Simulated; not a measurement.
A 10-atom cell of InSbTe₃ built on the tetradymite structure (relaxed group C2/m): a relaxation of cell and atoms (r2SCAN+rVV10). It starts from the PBE-D3(BJ) minimum.

```yaml
crystal:
  lattice:
    - [9.9063844998, -2.1321353694, -0.1128312599]
    - [9.9063844998, 2.1321353694, -0.1128312599]
    - [-0.8849773762, 0.0, 7.2956097844]
  atoms:
    - { symbol: Sb, position: [0.900098003, 0.900098003, 0.3023208669] }
    - { symbol: In, position: [0.5986459224, 0.5986459224, 0.2004236485] }
    - { symbol: Te, position: [0.1810199775, 0.1810199775, 0.392735148] }
    - { symbol: Te, position: [0.3152579188, 0.3152579188, 0.1026162839] }
    - { symbol: Te, position: [0.0, 0.0, 0.0] }
    - { symbol: In, position: [0.4013540776, 0.4013540776, 0.7995763515] }
    - { symbol: Sb, position: [0.099901997, 0.099901997, 0.6976791331] }
    - { symbol: Te, position: [0.6847420812, 0.6847420812, 0.8973837161] }
    - { symbol: Te, position: [0.8189800225, 0.8189800225, 0.607264852] }
    - { symbol: Te, position: [0.5, 0.5, 0.5] }
kpoints:
  mp_grid: { grid: [6, 6, 4] }
hamiltonian:
  xc: r2scan
  dispersion: rvv10
scf:
  occupations: { method: fermi_dirac, width: 0.02 }
relax:
  f_tol: 0.005
  cell: {}
```

The trajectory has 8 recorded frames, each with positions in Å and forces in eV/Å. The last, and any step after a large change of cell, is solved on a basis re-selected at its cell; pressure is positive in compression.

Step 1: energy 0.0 meV/atom from step 1, largest force component 0.281 eV/Å, pressure +0.55 GPa
```xyz
10
Lattice="9.9064 -2.1321 -0.1128 9.9064 2.1321 -0.1128 -0.8850 0.0000 7.2956" Properties=species:S:1:pos:R:3:forces:R:3 pbc="T T T"
Sb   17.5659    0.0000    2.0025   -0.1057    0.0000    0.0224
In   11.6835    0.0000    1.3271    0.0739    0.0000    0.0283
Te    3.2389    0.0000    2.8244   -0.2813    0.0000   -0.0323
Te    6.1553    0.0000    0.6775    0.2318    0.0000    0.0078
Te    0.0000    0.0000    0.0000    0.0000    0.0000    0.0000
In    7.2443    0.0000    5.7428   -0.0739    0.0000   -0.0283
Sb    1.3619    0.0000    5.0675    0.1057    0.0000   -0.0224
Te   12.7725    0.0000    6.3924   -0.2318    0.0000   -0.0078
Te   15.6888    0.0000    4.2456    0.2813    0.0000    0.0323
Te    9.4639    0.0000    3.5350    0.0000    0.0000    0.0000
```

Step 2: energy -4.9 meV/atom from step 1, largest force component 0.140 eV/Å, pressure -0.10 GPa
```xyz
10
Lattice="10.0162 -2.1522 -0.1020 10.0162 2.1522 -0.1020 -0.8858 0.0000 7.3830" Properties=species:S:1:pos:R:3:forces:R:3 pbc="T T T"
Sb   17.7801    0.0000    2.0521    0.0898    0.0000   -0.0029
In   11.7711    0.0000    1.3482   -0.0280    0.0000   -0.0069
Te    3.1521    0.0000    2.8315    0.1397    0.0000    0.0108
Te    6.3094    0.0000    0.6907    0.0405    0.0000    0.0133
Te    0.0000    0.0000    0.0000    0.0000    0.0000    0.0000
In    7.3756    0.0000    5.8308    0.0280    0.0000    0.0069
Sb    1.3665    0.0000    5.1269   -0.0898    0.0000    0.0029
Te   12.8372    0.0000    6.4882   -0.0405    0.0000   -0.0133
Te   15.9945    0.0000    4.3475   -0.1397    0.0000   -0.0108
Te    9.5733    0.0000    3.5895    0.0000    0.0000    0.0000
```

Q: How does the relaxation go on, and where does it end?

A:
Step 3: energy -6.8 meV/atom from step 1, largest force component 0.058 eV/Å, pressure -0.04 GPa
```xyz
10
Lattice="10.1022 -2.1390 -0.0933 10.1022 2.1390 -0.0933 -0.8875 0.0000 7.3480" Properties=species:S:1:pos:R:3:forces:R:3 pbc="T T T"
Sb   17.9463    0.0000    2.0576    0.0144    0.0000   -0.0118
In   11.8725    0.0000    1.3577   -0.0028    0.0000   -0.0042
Te    3.1937    0.0000    2.8301    0.0328    0.0000    0.0047
Te    6.3752    0.0000    0.6891    0.0578    0.0000    0.0220
Te    0.0000    0.0000    0.0000    0.0000    0.0000    0.0000
In    7.4445    0.0000    5.8038    0.0028    0.0000    0.0042
Sb    1.3707    0.0000    5.1038   -0.0144    0.0000    0.0118
Te   12.9418    0.0000    6.4724   -0.0578    0.0000   -0.0220
Te   16.1233    0.0000    4.3313   -0.0328    0.0000   -0.0047
Te    9.6585    0.0000    3.5807    0.0000    0.0000    0.0000
```

Step 4: energy -7.7 meV/atom from step 1, largest force component 0.021 eV/Å, pressure +0.06 GPa
```xyz
10
Lattice="10.2386 -2.1264 -0.0721 10.2386 2.1264 -0.0721 -0.8846 0.0000 7.3041" Properties=species:S:1:pos:R:3:forces:R:3 pbc="T T T"
Sb   18.2101    0.0000    2.0845   -0.0150    0.0000   -0.0069
In   12.0263    0.0000    1.3763   -0.0012    0.0000    0.0012
Te    3.2331    0.0000    2.8218   -0.0168    0.0000    0.0018
Te    6.4955    0.0000    0.7004    0.0212    0.0000    0.0132
Te    0.0000    0.0000    0.0000    0.0000    0.0000    0.0000
In    7.5664    0.0000    5.7835    0.0012    0.0000   -0.0012
Sb    1.3826    0.0000    5.0753    0.0150    0.0000    0.0069
Te   13.0972    0.0000    6.4594   -0.0212    0.0000   -0.0132
Te   16.3596    0.0000    4.3380    0.0168    0.0000   -0.0018
Te    9.7964    0.0000    3.5799    0.0000    0.0000    0.0000
```

Step 5: energy -7.8 meV/atom from step 1, largest force component 0.007 eV/Å, pressure +0.02 GPa
```xyz
10
Lattice="10.2665 -2.1275 -0.0649 10.2665 2.1275 -0.0649 -0.8818 0.0000 7.3008" Properties=species:S:1:pos:R:3:forces:R:3 pbc="T T T"
Sb   18.2650    0.0000    2.0977   -0.0046    0.0000   -0.0020
In   12.0555    0.0000    1.3829   -0.0016    0.0000    0.0031
Te    3.2353    0.0000    2.8200   -0.0067    0.0000   -0.0022
Te    6.5244    0.0000    0.7086    0.0055    0.0000    0.0046
Te    0.0000    0.0000    0.0000    0.0000    0.0000    0.0000
In    7.5957    0.0000    5.7881    0.0016    0.0000   -0.0031
Sb    1.3862    0.0000    5.0733    0.0046    0.0000    0.0020
Te   13.1268    0.0000    6.4624   -0.0055    0.0000   -0.0046
Te   16.4158    0.0000    4.3510    0.0067    0.0000    0.0022
Te    9.8256    0.0000    3.5855    0.0000    0.0000    0.0000
```

Step 6: energy -7.8 meV/atom from step 1, largest force component 0.013 eV/Å, pressure -0.02 GPa
```xyz
10
Lattice="10.2749 -2.1286 -0.0586 10.2749 2.1286 -0.0586 -0.8779 0.0000 7.3029" Properties=species:S:1:pos:R:3:forces:R:3 pbc="T T T"
Sb   18.2831    0.0000    2.1097   -0.0076    0.0000    0.0093
In   12.0612    0.0000    1.3912    0.0132    0.0000   -0.0057
Te    3.2347    0.0000    2.8183   -0.0031    0.0000    0.0028
Te    6.5337    0.0000    0.7180    0.0087    0.0000   -0.0116
Te    0.0000    0.0000    0.0000    0.0000    0.0000    0.0000
In    7.6107    0.0000    5.7946   -0.0132    0.0000    0.0057
Sb    1.3888    0.0000    5.0760    0.0076    0.0000   -0.0093
Te   13.1382    0.0000    6.4678   -0.0087    0.0000    0.0116
Te   16.4372    0.0000    4.3674    0.0031    0.0000   -0.0028
Te    9.8359    0.0000    3.5929    0.0000    0.0000    0.0000
```

Step 7: energy -7.8 meV/atom from step 1, largest force component 0.001 eV/Å, pressure 0.00 GPa
```xyz
10
Lattice="10.2740 -2.1285 -0.0589 10.2740 2.1285 -0.0589 -0.8780 0.0000 7.3007" Properties=species:S:1:pos:R:3:forces:R:3 pbc="T T T"
Sb   18.2809    0.0000    2.1102   -0.0006    0.0000   -0.0007
In   12.0624    0.0000    1.3891    0.0007    0.0000   -0.0005
Te    3.2358    0.0000    2.8177    0.0000    0.0000    0.0000
Te    6.5338    0.0000    0.7162    0.0003    0.0000   -0.0007
Te    0.0000    0.0000    0.0000    0.0000    0.0000    0.0000
In    7.6076    0.0000    5.7938   -0.0007    0.0000    0.0005
Sb    1.3892    0.0000    5.0727    0.0006    0.0000    0.0007
Te   13.1362    0.0000    6.4667   -0.0003    0.0000    0.0007
Te   16.4342    0.0000    4.3652    0.0000    0.0000    0.0000
Te    9.8350    0.0000    3.5914    0.0000    0.0000    0.0000
```

Step 8: energy -8.0 meV/atom from step 1, largest force component 0.001 eV/Å, pressure 0.00 GPa
```xyz
10
Lattice="10.2740 -2.1285 -0.0589 10.2740 2.1285 -0.0589 -0.8780 0.0000 7.3007" Properties=species:S:1:pos:R:3:forces:R:3 pbc="T T T"
Sb   18.2809    0.0000    2.1102   -0.0008    0.0000   -0.0007
In   12.0624    0.0000    1.3891    0.0008    0.0000   -0.0005
Te    3.2358    0.0000    2.8177    0.0001    0.0000    0.0000
Te    6.5338    0.0000    0.7162    0.0002    0.0000   -0.0007
Te    0.0000    0.0000    0.0000    0.0000    0.0000    0.0000
In    7.6076    0.0000    5.7938   -0.0008    0.0000    0.0005
Sb    1.3892    0.0000    5.0727    0.0008    0.0000    0.0007
Te   13.1362    0.0000    6.4667   -0.0002    0.0000    0.0007
Te   16.4342    0.0000    4.3652   -0.0001    0.0000    0.0000
Te    9.8350    0.0000    3.5914    0.0000    0.0000    0.0000
```

In 7 steps the volume changed by +3.7 %; between the first SCF and the last, each on a basis chosen for its cell, the energy fell by 8.0 meV an atom. At the end: space group C2/m (No. 12), monoclinic; a = 20.548 Å, b = 4.257 Å, c = 7.353 Å, β = 97.2° in the conventional setting, 31.91 Å³ an atom. Sb has 6 Te at 2.91–3.18 Å; In has 6 Te at 2.92–3.13 Å; Te has 1 Sb at 2.91 Å and 2 In at 2.92 Å; Te has 1 In at 2.96 Å and 2 Sb at 2.97 Å; Te has 4 In at 3.13 Å and 2 Sb at 3.18 Å; Te has 2 In at 3.13 Å and 4 Sb at 3.15 Å.

Command: `dft run input.yaml --threads 2 --pin off --max-ram 18432MiB --backend cpu --events-out ev --progress --plain --runs-dir out`. It took 8.2 min on 2 threads of AMD EPYC 7R13 Processor (Zen 3), on a shared host, load about 1.7 per core; peak host memory 2.4 GiB.

Values at 0 K without nuclear motion; spin polarisation is off, and the phase may be a hypothetical one.

Overlapping bands make a metal at that level, for which these meshes are coarse; small forces, stresses and energy differences are uncertain. A small overlap in a semilocal functional can be an artefact that a hybrid or GW lifts.
